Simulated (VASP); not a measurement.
LaTe:

```
CELL_PARAMETERS angstrom
0.00000 3.21500 3.21500
3.21500 0.00000 3.21500
3.21500 3.21500 0.00000
ATOMIC_POSITIONS crystal
La 0.00000 0.00000 0.00000
Te 0.50000 0.50000 0.50000
```

The cell was built by a generator and needn't be a form met in nature.

| Quantity | Value |
| --- | --- |
| Program | VASP 6.6.1 |
| Task | relaxation of cell and atoms |
| Functional | PBEsol |
| Potentials or basis | VASP PAW PBE potentials, release 64 (La, Te) |
| Cutoff | 600 eV |
| k mesh | 20 × 20 × 20 |
| Occupations | fermi-dirac, width 0.05 eV |
| Spin | no spin polarisation |

At the start: pressure -1.1 GPa; volume 33.23 Å³/atom.

Problem. Where does the relaxation end?

Solution. Over 3 steps the energy falls by 2.2 meV/atom and the volume is 32.61 Å³/atom (-1.9 %); space group Fm-3m (No. 225, to 0.05 Å).

Step by step:
| step | energy change (eV) | largest force (eV/Å) | pressure (GPa) | volume (Å³) |
| --- | --- | --- | --- | --- |
| 1 | 0.0000 | 0.0000 | -1.11 | 66.46 |
| 2 | -0.0015 | 0.0000 | 0.96 | 64.27 |
| 3 | -0.0044 | 0.0000 | -0.01 | 65.23 |

Final structure:
```
La Te
1.0
     0.00000    3.19497    3.19497
     3.19497    0.00000    3.19497
     3.19497    3.19497    0.00000
La Te
1 1
Direct
  0.00000 0.00000 0.00000
  0.50000 0.50000 0.50000
```

Caveat: the PAW data sets were made with another functional, which shifts forces and pressure a little.

Timing: the PBEsol cell relaxation behind this (2 atoms in its input) took 8 min on one MPI rank of Intel Xeon 6975P-C (Granite Rapids). The command was `mpirun -np 1 vasp_std > vasp.out`. The host was shared with other jobs.
